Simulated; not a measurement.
The system is Te2Os.

```
CELL_PARAMETERS angstrom
0.00000 3.35547 3.35547
3.35547 0.00000 3.35547
3.35547 3.35547 0.00000
ATOMIC_POSITIONS crystal
Os 0.00000 0.00000 0.00000
Te 0.25000 0.25000 0.25000
Te 0.75000 0.75000 0.75000
```

The cell comes from a database or a generator and needn't be the stable form of this composition.

Base run:

```yaml
Program: an electronic-structure code
Functional: PBEsol
Potentials_or_basis: built-in PAW
Cutoff: "420 eV (not typed: the program's choice for these potentials)"
k_mesh: 7 × 7 × 7
Occupations: fermi-dirac, width 0.05 eV
Spin: no spin polarisation
```

Its results: band gap on the k mesh none (metal or under the smearing width); pressure -11.8 GPa.

Question: The run is repeated on the same cell with these changes: functional from PBEsol to PBE. What comes out?

Answer: Band gap on the k mesh none (metal or under the smearing width); pressure -7.7 GPa.

PBE binds less tightly than PBEsol, so the same cell stands under more pressure.

Caveats: spin-orbit coupling is left out, which moves the levels of the heavy elements (some runs); the PAW data sets come from PBE, with cores solved anew for the run's functional, which leaves a small shift of forces and pressure (some runs).

Wall time of the runs with 3 atoms in the input: PBE single point, 1.8 s; PBEsol band structure, 5 s. They ran on 2 threads of Arm Neoverse V1. Launch command: `dft run input.yaml --threads 2 --pin off --max-ram 5632MiB --backend cpu --events-out ev --progress --plain --runs-dir out`. Each time covers all that its run computed. The hosts were shared, and the program was a development build.
